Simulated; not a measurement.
Run, ThSi₂Os₂

The input, for the program (plane waves, PAW):

```yaml
crystal:
  lattice:
    - [0.0, 4.19972656, 0.0]
    - [4.19972656, 0.0, 0.0]
    - [2.09986378, 2.09986378, -4.98842283]
  atoms:
    - { symbol: Th, position: [0.0, 0.0, 0.0] }
    - { symbol: Si, position: [0.3697, 0.3697, 0.2606] }
    - { symbol: Si, position: [0.6303, 0.6303, 0.7394] }
    - { symbol: Os, position: [0.75, 0.25, 0.5] }
    - { symbol: Os, position: [0.25, 0.75, 0.5] }
  symmetry: { tolerance: 0.0003 }
kpoints:
  mp_grid: { grid: [7, 7, 7], shift: [0, 0, 0] }
  band_path:
    path:
      - [0.0, 0.0, 0.0]
      - [0.5, 0.5, 0.5]
      - [0.5, 0.5, 0.25]
      - [0.0, 0.5, 0.0]
      - [0.0, 0.0, 0.0]
      - [0.0, 0.0, -0.5]
      - [0.0, 0.41140167, -0.29429916]
      - [0.0, 0.58859833, 0.29429916]
      - [0.0, 0.0, 0.0]
      - [0.5, 0.5, 0.5]
      - [0.41140167, 0.58859833, 0.5]
    npoints: 6
magnetization:
  spin_polarized: false
scf:
  occupations: { method: gaussian, width: 0.0252 }
  lower_state_search: "off"
  max_iter: 200
hamiltonian:
  pseudopotentials: { kind: paw }
  xc: r2scan
basis:
  ecutwfc: 500
  fft_grid_basis: typed
output:
  forces: true
  stress: true
  eigenvalues: true
  bader: true
  populations: true
  elf: true
  write_potential: true
  volumetric_format: npy
  dos:
    e_range: [-12, 8]
    de: 0.05
    projected: { site_lists: { Os: [Os], Si: [Si], Th: [Th] } }
checkpoint:
  read: saved_state
```

The saved state is an earlier solution for the same cell, perhaps on another mesh. 

Parts of the output:

```
Free energy (F): -37322.0510 eV
Harris-Foulkes:  -37322.0510 eV  (|F-HF|=4.44e-8)
Internal energy: -37322.0494 eV  (E = F + TS)
E sigma→0 (E₀):  -37322.0502 eV
Entropy (-TS):   -0.0016 eV (-0.322 meV/atom)
Fermi energy:    16.9353 eV
--- Per-component energies (eV) ---
  E_band       = -319.6032
  E_kinetic    = 1443.0926
  E_local      = -3400.0607  (includes V_loc(G=0)·N_el)
  E_nonlocal   = 201.1888
  E_hartree    = 1398.5108
  E_xc         = -986.2514
  E_vxc        = -930.3108  (∫ρ·V_xc dr)
  E_paw        = -31192.5227  (= ΣΔE_a)
  E_vpaw       = -481.8457  (= ΣTr[D̂ρ^β])
  E_aug_tail   = -0.0003  (compensation charges beyond the density's cutoff)
  E_vtau       = 51.3005  (kinetic-family band-sum trace: ∫τ·v_τ [+ j·A + Jᵃ·Aᵃ] dr)
  E_ewald      = -4785.2314
  E_core_change = -0.7751  (= ΣΔE_core)
  E_smearing   = -0.0016  (= −TS)
--- Forces (eV/Å), atoms counted from 1 ---
  atom   1  Th     0.0000     0.0000     0.0000
  atom   2  Si     0.0000     0.0000    -0.3947
  atom   3  Si     0.0000     0.0000     0.3947
  atom   4  Os     0.0000     0.0000     0.0000
  atom   5  Os     0.0000     0.0000     0.0000
--- Stress (GPa, compression-positive) ---
       -0.9292       0.0000       0.0000
        0.0000      -0.9292       0.0000
        0.0000       0.0000      -5.4289
  P = ⅓ Tr σ = -2.4291 GPa (-24.291 kbar)
--- Löwdin populations: 5 sites ---
  site symbol       q [e]
     0     Th     11.8313
     1     Si      4.0950
     2     Si      4.0950
     3     Os     15.7634
     4     Os     15.7634
  spilling = 0.0087 (of n_electrons = 52.0000)
--- Bader charges: 5 sites ---
  site symbol  charge [e]  shift [e]
     0     Th      1.9169     0.0000
     1     Si      0.4480     0.0264
     2     Si      0.4480     0.0264
     3     Os     -1.4065     0.0264
     4     Os     -1.4065     0.0264
```

Absolute energies hang on the potentials; compare differences alone.

Origin: a known structure type with other elements, at an estimated volume, so it need not be a known compound.

Run time: the run behind this (5 atoms in its input) took 60 s on one thread (processor not recorded). The program was a development build.
